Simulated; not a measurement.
**Polymorphs of Sc₃Te**

Level of theory: DFT PBE, scalar-relativistic, plane waves, PAW. All cells share a 420 eV cutoff and Γ-centred k meshes spaced at most about 0.3 Å⁻¹ (about 0.25 or finer for metals, 2π included). No spin polarisation.

Energies over the elements count from the elements' standard structures at the same level, with no fitted energy shifts.

Temperature and zero-point effects are left out. Larger cells and other orderings weren't all tried, so the list isn't exhaustive. These runs have no spin–orbit coupling, which can matter for Te. The reference form of Te is held partly by dispersion forces, which this level lacks.

Invented guesses were relaxed alike, and ends that match in structure were merged. ΔE counts from the first row. Coordination counts Sc atoms around Te (those within 1.25 times the shortest such distance or 1.15 times the sum of covalent radii; a plus sign parts nearer from farther groups). The ends were matched against large subsets of the Crystallography Open Database and the Materials Project, so a missing match doesn't prove that a structure is unreported.

```
#                 reached from             type and space group  atoms  Å³/atom  coordination  ΔE (meV/atom)  gap on mesh (eV)  in databases
1  TiAl3 (D0_22) type (I4/mmm)  TiAl3 (D0_22), I4/mmm (No. 139)      4     23.0         Te 12              0              0.00      no match
2           PrCd3 type (Fm-3m)     BiF3 (D0_3), Fm-3m (No. 225)      4     22.7        Te 8+6            262              0.00      no match
3            ReO3 type (Pm-3m)       anti-ReO3, Pm-3m (No. 221)      4     40.3          Te 6           1076              0.00      no match
```

The lowest: Space group I4/mmm (No. 139), tetragonal, a = 4.318 Å, c = 9.887 Å. Around Sc on a site of symmetry 4/mmm lie 4 Te at 3.05 Å and 8 Sc at 3.28 Å; Sc on a site of symmetry -4m2 is surrounded by 4 Sc at 3.05 Å, 4 Sc at 3.28 Å and 4 Te at 3.28 Å; Te has 4 Sc at 3.05 Å and 8 Sc at 3.28 Å. Its energy over the elements is −0.44 eV/atom. Whether it is stable depends on the other phases of the system, which aren't compared here. An observed structure of this formula, if there is one, may be missing.

Space group I4/mmm (No. 139). a = 4.318 Å, b = 4.318 Å, c = 9.887 Å, α = 90.00°, β = 90.00°, γ = 90.00°
```csv
atom,site,symmetry,x,y,z
Sc,2b,4/mmm,0.5000,0.5000,0.0000
Sc,4d,-4m2,0.5000,0.0000,0.2500
Te,2a,4/mmm,0.0000,0.0000,0.0000
```

The second: Space group Fm-3m (No. 225), cubic, a = 7.139 Å. Around Sc on a site of symmetry -43m lie 4 Sc at 3.09 Å, 4 Te at 3.09 Å and 6 Sc at 3.57 Å; Sc on a site of symmetry m-3m is surrounded by 8 Sc at 3.09 Å and 6 Te at 3.57 Å; around Te lie 8 Sc at 3.09 Å and 6 Sc at 3.57 Å. Counting Sc atoms around Te, the first has Te 12 and the second has Te 8+6. Cells relaxed within their symmetry can be saddle points. Some types were kept out of the candidates beforehand, so the set may lack a known form.
